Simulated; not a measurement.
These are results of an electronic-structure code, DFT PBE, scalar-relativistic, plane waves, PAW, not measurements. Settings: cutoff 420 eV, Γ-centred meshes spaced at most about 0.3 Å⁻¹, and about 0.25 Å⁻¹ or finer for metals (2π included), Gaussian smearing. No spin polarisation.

All energies are static (0 K, no zero-point motion).

Question: Which of these relaxed structures of LaNb4O is the lowest in energy?
A.

```
CELL_PARAMETERS angstrom
4.96424 0.00000 0.00000
-2.48212 4.29916 0.00000
0.00000 0.00000 5.38244
ATOMIC_POSITIONS crystal
La 0.00000 0.00000 0.00000
Nb 0.33333 0.66667 0.25079
Nb 0.66667 0.33333 0.74921
Nb 0.33333 0.66667 0.74921
Nb 0.66667 0.33333 0.25079
O 0.00000 0.00000 0.50000
```

B.

```
CELL_PARAMETERS angstrom
3.77290 0.00000 0.00000
0.00000 3.77290 0.00000
0.00000 0.00000 8.87856
ATOMIC_POSITIONS crystal
La 0.50000 0.50000 0.50000
Nb 0.00000 0.00000 0.77755
Nb 0.50000 0.50000 0.15662
Nb 0.50000 0.50000 0.84338
Nb 0.00000 0.00000 0.22245
O 0.00000 0.00000 0.00000
```

C.

```
CELL_PARAMETERS angstrom
5.09806 0.00000 0.00000
0.00000 5.09806 0.00000
0.00000 0.00000 5.09806
ATOMIC_POSITIONS crystal
La 0.50000 0.50000 0.50000
Nb 0.21778 0.21778 0.21778
Nb 0.21778 0.78222 0.78222
Nb 0.78222 0.78222 0.21778
Nb 0.78222 0.21778 0.78222
O 0.00000 0.00000 0.00000
```

Answer: B. The next of these, A, lies 264 meV/atom higher. Forms: B P4/mmm; A P6/mmm; C P-43m. Counting La or Nb atoms around O (for each partner element, those within 1.25 times its shortest distance or 1.15 times the sum of covalent radii, where it is the nearest in units of that sum or under 1.3): B has O 2; A has O 2; C has O 4. All come from invented guesses. The lowest form computed isn't among them: it has space group P4/mmm (No. 123), 21.8 Å³/atom and lies 146 meV/atom below the best shown. Even the lowest of the cells shown lies +0.26 eV/atom against the elements.

A magnetic state wasn't ruled out in cells without spin, among them P4/mmm, P6/mmm, P-43m. Cells relaxed within their symmetry can be saddle points. Some candidate types were left out of the draw beforehand, so a known form may be missing.
